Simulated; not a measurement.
# Calculated ⁸⁷Rb nuclear quadrupole resonance for RbB₂P₂HO₉

Cell: a computed structure from the Materials Project (it need not be an observed phase), its atoms then relaxed with PBE in this cell.

Space group P2_1/c (No. 14); a = 6.8636, b = 12.3075, c = 8.9474 Å, β = 97.61°.

```
site  Wyckoff  site symmetry       x       y       z
  Rb       4e              1  0.7312  0.3836  0.1868
  B5       4e              1  0.9354  0.6384  0.3598
  B7       4e              1  0.6186  0.6354  0.4657
   H       4e              1  0.7742  0.9749  0.4108
 P17       4e              1  0.8742  0.7092  0.0582
 P19       4e              1  0.7067  0.0369  0.1780
 O25       4e              1  0.9881  0.2039  0.0042
 O27       4e              1  0.9252  0.0464  0.1546
 O28       4e              1  0.9407  0.7172  0.2314
 O30       4e              1  0.8967  0.9042  0.4999
 O33       4e              1  0.7465  0.5932  0.3681
 O34       4e              1  0.6575  0.7502  0.0132
 O35       4e              1  0.6820  0.0345  0.3486
 O36       4e              1  0.6215  0.9281  0.1124
 O38       4e              1  0.5920  0.1366  0.1059
```

One atom of each set is listed.

Level of theory: DFT, r2SCAN, plane waves and PAW, scalar-relativistic, 500 eV cutoff, Γ-centred 3×2×3 k-points, Fermi–Dirac smearing 0.02 eV.

⁸⁷Rb: I = 3/2, Q = 133.5 mb (year-2017 value). Static lattice, zero field.

Q: At which frequencies do the ⁸⁷Rb NQR lines lie?

A: For I = 3/2 there is one line, ν = (|C_Q|/2)(1 + η²/3)^½.

```csv
site,atoms,V_zz (10²¹ V/m²),C_Q (MHz),η,line frequencies (MHz)
Rb,4,-2.08,-6.71,0.65,3.58
```

Q: And for Rb-85 (I = 5/2, Q = 276.0 mb) on Rb?

A: C_Q scales with Q to -13.9 MHz, with lines at 2.87, 3.89 MHz.

The largest force is 0.6 eV/Å, so the atoms aren't at the calculated equilibrium and relaxing them would move these values. Without spin–orbit coupling (the program notes it for Rb) the gradients can shift by some per cent, and by up to a factor of two, as the program warns.

Cost: the run behind this (60 atoms in its input) needed 98 s of wall time on 4 threads of Arm Neoverse V2, with a peak memory of 5.9 GiB. Launch command: `dft run input.yaml --threads 4 --pin off --max-ram 8192MiB --backend cpu --events-out ev --progress --plain --runs-dir out`. The host was shared with other jobs. The program was a development build.
